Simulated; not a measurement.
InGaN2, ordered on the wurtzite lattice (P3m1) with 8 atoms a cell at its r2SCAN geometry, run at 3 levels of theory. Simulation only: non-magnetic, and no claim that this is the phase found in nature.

The PBE+SOC input:
```yaml
crystal:
  lattice:
    - [3.359111139, 0.0, 0.0]
    - [-1.6795555695, 2.9090755805, 0.0]
    - [0.0, 0.0, 11.0118143201]
  atoms:
    - { symbol: Ga, position: [0.3333333333, 0.6666666667, 0.0115127097] }
    - { symbol: In, position: [0.3333333333, 0.6666666667, 0.4898596386] }
    - { symbol: Ga, position: [0.6666666667, 0.3333333333, 0.2412214886] }
    - { symbol: In, position: [0.6666666667, 0.3333333333, 0.7602428086] }
    - { symbol: "N", position: [0.3333333333, 0.6666666667, 0.18812071] }
    - { symbol: "N", position: [0.3333333333, 0.6666666667, 0.6849564621] }
    - { symbol: "N", position: [0.6666666667, 0.3333333333, 0.4159770831] }
    - { symbol: "N", position: [0.6666666667, 0.3333333333, 0.9581090995] }
kpoints:
  mp_grid: { grid: [12, 12, 2] }
  band_path:
    path:
      - [0.0, 0.0, 0.0]
      - [0.5, 0.0, 0.0]
      - [0.3333333333, 0.3333333333, 0.0]
      - [0.0, 0.0, 0.5]
      - [0.5, 0.0, 0.5]
      - [0.3333333333, 0.3333333333, 0.5]
    npoints: 1
hamiltonian:
  xc: pbe
scf:
  occupations: { method: fermi_dirac, width: 0.02 }
  n_extra_bands: 12
magnetization:
  noncollinear: true
  spin_orbit: true
output:
  forces: true
  stress: true
  eigenvalues: true
```

Main results, then, where recorded, the levels near the gap in eV from the Fermi energy (columns number the bands from 0), one row a point of the path (Γ, M, K, A, L, H):
```
Crystal: 8 atoms, lattice volume = 107.606 Å³
Symmetry: 6 space group operations + 6 with time reversal
Magnetic group: BNS 156.50 (UNI 1280)
```
```
Basis set: ecut = 420 eV, 2149 PW (Γ)
k-points: 38 of 288 (time reversal used)
SCF converged after 11 iterations
Free energy (F): -20302.429953 eV
Fermi energy:    9.956365 eV
--- Forces (eV/Å), atoms counted from 1 ---
  atom   1  Ga      0.00000      0.00000    -0.10142
  atom   2  In      0.00000      0.00000      0.09119
  atom   3  Ga      0.00000      0.00000    -0.08178
  atom   4  In      0.00000      0.00000      0.06751
  atom   5  N       0.00000      0.00000      0.07303
  atom   6  N       0.00000      0.00000    -0.06495
  atom   7  N       0.00000      0.00000      0.03663
  atom   8  N       0.00000      0.00000    -0.02022
--- Stress (GPa, compression-positive) ---
        4.670807       0.000000       0.000000
        0.000000       4.670807       0.000000
        0.000000       0.000000       4.927537
  P = ⅓ Tr σ = 4.7564 GPa (47.564 kbar)
```
```tsv
band_62	band_63	band_64	band_65	band_66	band_67	band_68	band_69	band_70	band_71	band_72	band_73	band_74	band_75	band_76	band_77
-0.590	-0.590	-0.563	-0.563	-0.505	-0.505	-0.147	-0.147	-0.142	-0.142	0.124	0.124	2.507	2.507	2.796	2.796
-2.175	-2.175	-2.104	-2.104	-2.067	-2.067	-1.862	-1.862	-1.076	-1.076	3.207	3.207	3.360	3.360	4.178	4.178
-3.118	-3.048	-3.003	-2.983	-2.582	-2.574	-1.742	-1.730	-1.727	-1.715	4.389	4.403	5.056	5.125	5.138	5.186
-1.057	-1.057	-0.509	-0.509	-0.490	-0.490	-0.182	-0.182	-0.174	-0.174	1.283	1.283	1.729	1.729	2.762	2.762
-2.385	-2.385	-2.054	-2.054	-1.774	-1.774	-1.569	-1.569	-1.200	-1.200	3.048	3.048	3.336	3.336	3.909	3.909
-2.914	-2.884	-2.589	-2.566	-2.462	-2.443	-2.269	-2.228	-2.130	-2.125	4.694	4.722	5.307	5.351	5.428	5.435
```

The PBE+SOC gap is direct at Γ: 0.27 eV.

HSE06. Against the first input these blocks differ (the band path and keys that only write files left aside):
```yaml
kpoints:
  mp_grid: { grid: [6, 6, 2] }
hamiltonian:
  xc: hse06
scf:
  occupations: { method: fixed }
  n_extra_bands: 6
```
(magnetization left out)

```
Basis set: ecut = 420 eV, 2149 PW (Γ)
k-points: 14 of 72 (time reversal used)
Exchange kernel: α = 0.2500, screened, ω = 0.2079 Å⁻¹, Wigner–Seitz truncation, v(0) = 1045.3649 eV·Å³, q-mesh 6×6×2
hybrid outer 1: dexx = +3.768e-2 eV, tail = 9.60e-5 eV
hybrid outer 2: dexx = +1.875e-6 eV, tail = 3.96e-8 eV, Δε = 2.64e-3 eV, ΔF = 1.27e-2 eV/Å
hybrid outer 3: dexx = +8.818e-10 eV, tail = 7.97e-10 eV, Δε = 6.23e-5 eV, ΔF = 3.22e-4 eV/Å
hybrid SCF converged: 3 outer / 16 inner (+6 warm-up)
Free energy (F): -20307.003762 eV
Fermi energy:    9.063563 eV
--- Forces (eV/Å), atoms counted from 1 ---
  atom   1  Ga      0.00000      0.00000      0.02690
  atom   2  In      0.00000      0.00000    -0.07485
  atom   3  Ga      0.00000      0.00000    -0.02045
  atom   4  In      0.00000      0.00000    -0.05755
  atom   5  N       0.00000      0.00000    -0.01324
  atom   6  N       0.00000      0.00000      0.07401
  atom   7  N       0.00000      0.00000      0.17210
  atom   8  N       0.00000      0.00000    -0.10692
--- Stress (GPa, compression-positive) ---
       -0.747246       0.000000       0.000000
        0.000000      -0.747246       0.000000
        0.000000       0.000000      -1.188460
  P = ⅓ Tr σ = -0.8943 GPa (-8.943 kbar)
```
```tsv
band_31	band_32	band_33	band_34	band_35	band_36	band_37	band_38
-0.482	-0.482	-0.353	0.000	0.000	1.299	3.865	4.189
-2.168	-2.107	-2.062	-1.885	-1.016	4.502	4.635	5.632
-3.134	-3.086	-2.647	-1.704	-1.688	5.588	6.528	6.646
-0.985	-0.390	-0.390	-0.039	-0.039	2.365	2.969	4.197
-2.425	-2.045	-1.741	-1.544	-1.155	4.350	4.607	5.258
-2.985	-2.604	-2.468	-2.243	-2.134	5.935	6.720	6.825
```

With HSE06 the gap is 1.30 eV and direct, at Γ. With the atoms held, the mean pressure is -0.9 GPa (compression positive). The stress of a hybrid is loosely converged here.

PBE0. Against the first input these blocks differ (the band path and keys that only write files left aside):
```yaml
kpoints:
  mp_grid: { grid: [6, 6, 2] }
hamiltonian:
  xc: pbe0
scf:
  occupations: { method: fixed }
  n_extra_bands: 6
```
(magnetization left out)

```
Basis set: ecut = 420 eV, 2149 PW (Γ)
k-points: 14 of 72 (time reversal used)
Exchange kernel: α = 0.2500, full range, Wigner–Seitz truncation, v(0) = 13448.3939 eV·Å³, q-mesh 6×6×2
hybrid outer 1: dexx = +5.035e-2 eV, tail = 1.13e-4 eV
hybrid outer 2: dexx = +2.546e-6 eV, tail = 5.28e-8 eV, Δε = 3.40e-3 eV, ΔF = 1.67e-2 eV/Å
hybrid outer 3: dexx = +1.975e-9 eV, tail = 4.56e-10 eV, Δε = 7.77e-5 eV, ΔF = 3.93e-4 eV/Å
hybrid SCF converged: 3 outer / 18 inner (+6 warm-up)
Free energy (F): -20305.943855 eV
Fermi energy:    8.695590 eV
--- Forces (eV/Å), atoms counted from 1 ---
  atom   1  Ga      0.00000      0.00000      0.03275
  atom   2  In      0.00000      0.00000    -0.07785
  atom   3  Ga      0.00000      0.00000    -0.01493
  atom   4  In      0.00000      0.00000    -0.05969
  atom   5  N       0.00000      0.00000    -0.01843
  atom   6  N       0.00000      0.00000      0.07697
  atom   7  N       0.00000      0.00000      0.17280
  atom   8  N       0.00000      0.00000    -0.11162
--- Stress (GPa, compression-positive) ---
       -0.920664       0.000000       0.000000
        0.000000      -0.920664       0.000000
        0.000000       0.000000      -1.356563
  P = ⅓ Tr σ = -1.0660 GPa (-10.660 kbar)
```
```tsv
band_31	band_32	band_33	band_34	band_35	band_36	band_37	band_38
-0.494	-0.494	-0.342	0.000	0.000	1.950	4.578	4.906
-2.189	-2.127	-2.084	-1.908	-1.031	5.217	5.348	6.359
-3.170	-3.122	-2.680	-1.721	-1.705	6.299	7.263	7.380
-0.995	-0.397	-0.397	-0.043	-0.043	3.044	3.657	4.909
-2.450	-2.067	-1.761	-1.562	-1.172	5.065	5.317	5.977
-3.024	-2.632	-2.495	-2.269	-2.159	6.651	7.445	7.568
```

PBE0 gives a direct gap of 1.95 eV at Γ. With the atoms held, the mean pressure is -1.1 GPa (compression positive). The stress of a hybrid is loosely converged here.

Small level splittings and stresses of the hybrids carry the error of their coarser meshes.

Totals of different functionals, or with and without spin-orbit coupling, can't be compared.

Only the levels marked +SOC include spin-orbit coupling.

The meshes of the hybrids are coarse, so their gaps aren't converged to the digits shown.

Time and hardware: 6 timed runs behind this (inputs of 8 atoms) took 9.3 to 72 s of wall time each (median 62 s), on 2 threads of AMD EPYC 7R13 (Zen 3), plus one NVIDIA H100 GPU for 3 of the runs. For example: PBE band structure, 13 s on 2 threads; PBE relaxation, 61 s on 2 threads; HSE06 single point, 62 s on one NVIDIA H100 GPU, with 2 threads; PBE0 single point, 71 s on one NVIDIA H100 GPU, with 2 threads; r2SCAN relaxation, 72 s on 2 threads. Launch command of the longest: `dft run input.yaml --threads 2 --pin off --max-ram 29491MiB --backend cpu --events-out ev --progress --plain --runs-dir out`. This isn't a like-for-like benchmark. The hosts were shared with other jobs. The program was a development build.
